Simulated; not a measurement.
## Two states of MnS

```
Mn S
1.0
     0.06793    2.54044    2.46044
     2.65641   -0.04698    2.57535
     2.60789    2.60683    0.00154
Mn S
1 1
Direct
  0.95840 0.03694 0.96785
  0.50068 0.53050 0.52484
```

Level: r2SCAN; 500 eV; 6×6×6 (shifted by 0.5, 0, 0 steps) mesh; fermi-dirac occupations (width 0.1 eV); the program, fixed geometry.

State A: Mn1 up (collinear spin). State B: no moments (no spin polarisation).

Problem. Which state is lower, and how do they differ?

Solution. State A is lower by 1457.0 meV an atom at zero smearing; in free energy at this smearing B lies +1414.7 meV an atom from A.

```tsv
state	free energy (meV/atom)	largest moment in a small sphere (μB)	net moment (μB/cell)	gap on mesh (eV)	pressure (GPa)	largest force (eV/Å)
A	0.0	4.23	4.95	metal	7.3	0.97
B	1414.7	0.00	0.00	metal	-20.3	0.79
```

Origin: a cell with some sites substituted, so it need not be a known compound. Caveats: semilocal functionals often miss the gap of such magnets; the k mesh is coarse if the cell is a metal; odd electron count without spin polarisation, so a magnetic state may lie lower; atoms or cell far from equilibrium.

Of two timed runs behind this (inputs of 2 atoms), the shorter took 24 s of wall time and the longer 30 s, on one thread (processor not recorded). The program was a development build.
